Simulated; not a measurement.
Input

```yaml
crystal:
  lattice:
    - [3.0842140762, 0.0, 0.0]
    - [0.0, 3.0842140762, 0.0]
    - [0.0, 0.0, 3.0842140762]
  atoms:
    - { symbol: Tl, position: [0.0, 0.0, 0.0] }
hamiltonian:
  xc: lda
  pseudopotentials:
    kind: paw
    paw:
      Tl: "pseudopotentials/Tl.paw"
basis:
  ecutwfc: 420
  fft_grid_basis: typed
kpoints:
  mp_grid: { grid: [17, 17, 17], shift: [0, 0, 0] }
magnetization:
  spin_polarized: false
scf:
  occupations: { method: fermi_dirac, width: 0.1 }
```

Terminal output

```
Warning: the record states the generating functional pbe (its physics header spells it `PBE`), which answers neither for hamiltonian.xc's functional nor for the lda family's — results may be inconsistent (PPs are generated against a specific XC)
Engine: dft, aarch64-unknown-linux-gnu
Pseudopotentials: kind: paw
Pseudopotential: Tl, paw, valence charge 13, recommended cutoff 420 eV (normal) 
Functional definition: SPW92
  exchange = slater_x
  correlation = pw_c
Crystal: 1 atoms, lattice volume = 29.338 Å³
Basis set: ecut = 420 eV, 587 PW (Γ)
Bands: 11, of which v1, the nominal top of the filled ones, is band 7 counted from 1 (6 counted from 0)
Symmetry: 48 space group operations
Space group: Pm-3m (ITA 221), of the structure as read, at distance tolerance 3.1e-5 Å
k-points: 165 of 4913
Non-local potential: Tl, projectors of the file, l = 0: 2, l = 1: 2, l = 2: 2, l = 3: 1
PAW form: soft (Blöchl's): semilocal exchange-correlation on the pseudo side does not see the compensation charge
PAW frozen core: Tl, regenerated for the run's functional, and the local potential with it (the file was generated under x = pbe(κ = 0.804, μ = 0.2195149727645171), c = pbe(β = 0.06672455060314922))
PAW one-centre angular grid: Tl, 590 points (default); XC on 64 Gauss nodes
Initial density: superposition of atomic densities (neutral atoms: chi_scale 0, normalization atom), corrected by the library's trained network
Initial wavefunctions: pseudopotential atomic-orbital guess
Functional: x = slater, c = lda
SCF iter   1: F=—  HF=-11146.473802 eV  |F-HF|=—  |Δ(HF+E_count)|=         —  Δρ=4.67e-3  dr2=4.99e-3  ethr=1.77e-3  ⟨swp⟩=5.2  Hψ=11502  notcnv=0
SCF iter   2: F=—  HF=-11146.471323 eV  |F-HF|=—  |Δ(HF+E_count)|=   2.48e-3  Δρ=2.05e-3  dr2=1.02e-3  ethr=3.84e-5  ⟨swp⟩=2.1  Hψ=4089  notcnv=0
SCF iter   3: F=—  HF=-11146.470920 eV  |F-HF|=—  |Δ(HF+E_count)|=   4.03e-4  Δρ=2.14e-4  dr2=1.39e-5  ethr=7.83e-6  ⟨swp⟩=2.0  Hψ=2756  notcnv=0
SCF iter   4: F=—  HF=-11146.470921 eV  |F-HF|=—  |Δ(HF+E_count)|=   9.79e-7  Δρ=5.74e-5  dr2=8.81e-7  ethr=1.07e-7  ⟨swp⟩=2.0  Hψ=2826  notcnv=0
iter 5 did not close the SCF: its close was put off for the readings that it lacked (scf_convergence_deferred on its scf_iter line)
SCF iter   5: F=-11146.470921 eV  HF=-11146.470921 eV  |F-HF|=4.48e-9  |Δ(HF+E_count)|=   1.91e-7  Δρ=1.01e-5  dr2=1.77e-8  ethr=6.77e-9  ⟨swp⟩=2.3  Hψ=2810  notcnv=0
SCF iter   6: F=-11146.470921 eV  HF=-11146.470921 eV  |F-HF|=5.82e-11  |Δ(HF+E_count)|=  1.84e-10  Δρ=6.72e-7  dr2=9.32e-11  ethr=1.36e-10  ⟨swp⟩=1.0  Hψ=5363  notcnv=0
SCF 1 converged in 6 iterations: F = -11146.470921 eV  dr2 = 9.32e-11
SCF converged after 6 iterations
Free energy (F): -11146.470921 eV
Harris-Foulkes:  -11146.470921 eV  (|F-HF|=5.82e-11)
Internal energy: -11146.455468 eV  (E = F + TS)
E sigma→0 (E₀):  -11146.463195 eV
Entropy (-TS):   -0.015453 eV (-15.453 meV/atom)
Fermi energy:    9.699149 eV
--- Per-component energies (eV) ---
  E_band       = -3.106543
  E_kinetic    = 334.135590
  E_local      = -930.090726  (includes V_loc(G=0)·N_el)
  E_nonlocal   = 321.265095
  E_hartree    = 345.163288
  E_xc         = -228.915222
  E_vxc        = -143.121892  (∫ρ·V_xc dr)
  E_paw        = -9868.514329  (= ΣΔE_a)
  E_vpaw       = -275.621463  (= ΣTr[D̂ρ^β])
  E_aug_tail   = 0.000032  (compensation charges beyond the density's cutoff)
  E_ewald      = -1119.357636
  E_core_change = -0.141561  (= ΣΔE_core)
  E_smearing   = -0.015453  (= −TS)
  E_closure    = 0.000000  (closes the sum)
  Σ components = -11146.470921   (vs F -11146.470921, Δ=0.00e0)
```

The run behind this took 1.6 s (wall time) on 2 threads (processor not recorded). The program was a development build.
